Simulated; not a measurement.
Relaxing calcium (hcp)

Computed with DFT, LDA (PW92), plane waves (420 eV) with PAW, scalar-relativistic. The PAW files were generated under PBE, with cores re-solved for the functional.

k-point mesh 9×9×5, Fermi-Dirac smearing 0.1 eV, no spin polarisation. Cell and atoms relax.

Starting structure:

```yaml
crystal:
  lattice:
    - [3.95159, 0.00000, 0.00000]
    - [-1.97580, 3.42218, 0.00000]
    - [0.00000, 0.00000, 6.45295]
  atoms:
    - { symbol: Ca, position: [0.33333, 0.66667, 0.25000] }
    - { symbol: Ca, position: [0.66667, 0.33333, 0.75000] }
```

What cell does the relaxation end in?

P6_3/mmc with a = 3.774 Å, c = 6.217 Å (c/a = 1.647); 38.34 Å³ per atom against 43.63 at the start (-12.1 %).

How much energy does the relaxation gain?

37.4 meV per atom.

Path of the relaxation (the plane waves are chosen anew near the end, which can shift the energy a little):

```tsv
step	E − E(final) (meV/atom)	V (Å³/atom)	P (GPa)	max force (eV/Å)
0	37.36	43.632	-2.04	0.000
1	11.93	41.188	-1.25	0.000
2	0.31	37.838	0.24	0.000
3	-0.03	38.338	-0.02	0.000
4	0.00	38.338	-0.02	0.000
```

Run time: the run behind this (2 atoms in its input) needed 5.3 s (wall time) on 2 threads of Arm Neoverse V1. The host was shared, so the time is rough. The program was a development build.
